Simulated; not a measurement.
All numbers below come from DFT PBE, scalar-relativistic, plane waves, PAW. Settings: cutoff 420 eV, Γ-centred meshes spaced at most about 0.3 Å⁻¹, and about 0.25 Å⁻¹ or finer for metals (2π included), Gaussian smearing. No spin polarisation.

Each guess is relaxed in cell and atoms at zero pressure, on a coarse mesh first where it starts far from rest and then on a converged one. The steps can't lower the symmetry of the start, but it can rise. Energies are static (0 K, no zero-point motion).

Two unrelaxed guesses for W₄N:

A.

```xyz
5
Lattice="0.0000 3.7578 3.7578 3.7578 0.0000 3.7578 3.7578 3.7578 0.0000" Properties=species:S:1:pos:R:3 pbc="T T T"
W     4.6597    4.6597    6.6138
W     4.6597    6.6138    4.6597
W     6.6138    4.6597    4.6597
W     6.6138    6.6138    6.6138
N     0.0000    0.0000    0.0000
```

B.

```xyz
5
Lattice="4.2041 0.0000 0.0000 0.0000 4.2041 0.0000 0.0000 0.0000 4.2041" Properties=species:S:1:pos:R:3 pbc="T T T"
W     2.1021    2.1021    2.1021
W     0.0000    2.1021    2.1021
W     2.1021    0.0000    2.1021
W     2.1021    2.1021    0.0000
N     0.0000    0.0000    0.0000
```

Question: Which guess leads to the lower structure, and by how much?

Answer: A ends lower, by 1.48 eV/atom. A: F-43m at 21.2 Å³/atom → F-43m at 28.6 Å³/atom; B: Pm-3m at 14.9 Å³/atom → Pm-3m at 21.3 Å³/atom. Counting W atoms around N (those within 1.25 times the shortest such distance or 1.15 times the sum of covalent radii; a plus sign parts nearer from farther groups; the shortest distance is added where it is long for a bond), the end of A has N 4 and the end of B has N 12+8 from 3.4 Å. End of A. Conventional cell: a = 8.298 Å. Around W lie 1 N at 2.05 Å, 3 W at 2.52 Å and 3 W at 3.35 Å; N has 4 W at 2.05 Å. End of B. Conventional cell: a = 4.738 Å. Around W on a site of symmetry m-3m lie 6 W at 2.37 Å; W on a site of symmetry 4/mmm is surrounded by 2 W at 2.37 Å, 4 N at 3.35 Å and 8 W at 3.35 Å; around N lie 12 W at 3.35 Å (long contacts).

Cells without such a test can be saddle points. Shaken at random and relaxed again, the end of B falls into a cell with space group C2/m (No. 12), 3.39 eV/atom lower and the lowest form computed, so it is a saddle point or a shallow minimum. Even the lowest of the cells shown lies +1.91 eV/atom against the elements. Spin–orbit coupling, which can matter for W, is left out. A magnetic state wasn't ruled out in cells without spin, among them F-43m, Pm-3m. Some candidate types were left out of the draw beforehand, so a known form may be missing.
